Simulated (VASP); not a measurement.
Set up this calculation in VASP 6.6.1, as the native input.

* Task: single point
* Functional: r2SCAN
* Potentials or basis: VASP PAW PBE potentials, release 64 (O, Sr_sv, Mn_pv)
* Cutoff: 520 eV
* k mesh: 5 × 5 × 5, shifted
* Occupations: methfessel-paxton, width 0.0155 eV
* Spin: no spin polarisation
* Dipole correction: no
* Further INCAR settings: ALGO = Normal; EDIFF = 1e-06; NBANDS = 28

SrMnO3:

```
O Sr Mn
1.0
     4.01252   -0.01389   -0.16918
    -0.01389    4.05049    0.08479
    -0.16918    0.08479    3.88032
O Sr Mn
3 1 1
Direct
  0.50717 0.00620 0.00579
  0.00772 0.50597 0.99972
  0.00751 0.99908 0.50799
  0.49434 0.49847 0.48856
  0.99629 0.98460 0.00174
```

The cell was built by a generator and needn't be a form met in nature.

One way to write it, as run:

POSCAR

```
SrMnO3
1.0
    4.0125210000     -0.0138920000     -0.1691810000
   -0.0138920000      4.0504900000      0.0847880000
   -0.1691810000      0.0847880000      3.8803160000
O Sr Mn
3 1 1
Direct
    0.5071670000      0.0061980000      0.0057860000
    0.0077210000      0.5059700000      0.9997160000
    0.0075130000      0.9990840000      0.5079910000
    0.4943380000      0.4984680000      0.4885570000
    0.9962900000      0.9846000000      0.0017410000
```

INCAR.step1

```
SYSTEM = SrMnO3
ALGO     = Normal         ! electronic algorithm
EDIFF    = 1E-4           ! SCF threshold, eV
ENCUT    = 520            ! plane-wave cutoff, eV
GGA      = PE             ! functional
ISMEAR   = 1              ! smearing method
LASPH    = .True.         ! aspherical terms in the spheres
LCHARG   = .False.        ! write CHGCAR
LREAL    = .False.        ! projectors in reciprocal space
LWAVE    = .True.         ! write WAVECAR
NBANDS   = 28             ! bands
NELM     = 100            ! most SCF steps
PREC     = Accurate       ! precision mode
SIGMA    = 0.0155         ! smearing width, eV
```

INCAR.step2

```
SYSTEM = SrMnO3
ALGO     = Normal         ! electronic algorithm
EDIFF    = 1E-6           ! SCF threshold, eV
ENCUT    = 520            ! plane-wave cutoff, eV
ISIF     = 2              ! what is computed and relaxed
ISMEAR   = 1              ! smearing method
ISTART   = 1            
LASPH    = .True.         ! aspherical terms in the spheres
LCHARG   = .False.        ! write CHGCAR
LMIXTAU  = .True.       
LREAL    = .False.        ! projectors in reciprocal space
LWAVE    = .False.        ! write WAVECAR
METAGGA  = R2SCAN         ! meta-GGA
NBANDS   = 28             ! bands
NELM     = 100            ! most SCF steps
PREC     = Accurate       ! precision mode
SIGMA    = 0.0155         ! smearing width, eV
```

KPOINTS

```
Automatic mesh
0
Gamma
  5 5 5
  0.5 0 0
```

Potentials or basis: VASP PAW PBE potentials, release 64 (O, Sr_sv, Mn_pv).

Command:

```bash
$ cat potpaw_PBE.64/O/POTCAR potpaw_PBE.64/Sr_sv/POTCAR potpaw_PBE.64/Mn_pv/POTCAR > POTCAR
$ cp INCAR.step1 INCAR
$ mpirun -np 1 vasp_std > vasp.out
$ cp INCAR.step2 INCAR
$ mpirun -np 1 vasp_std > vasp.out
```

Results of the run:

```json
{
  "Pressure": "-21.3 GPa",
  "Largest force": "0.537 eV/Å",
  "Band gap on the k mesh": "none (metal or under the smearing width)"
}
```

Caveat: so large a pressure means that the cell lies far from this level's equilibrium, or that cutoff or potentials fall short; the potentials were made for another functional, which shifts forces and pressure; an odd number of electrons without spin polarisation forces a metal; a magnetic or distorted state may lie lower; the run has no spin polarisation; semilocal functionals often make such compounds metallic where correlation or magnetic order opens a gap, which also shifts bond lengths.

Run time: 4.8 min on 1 thread of Intel(R) Xeon(R) Platinum 8488C (Sapphire Rapids) (shared host), peak memory 0.25 GiB.
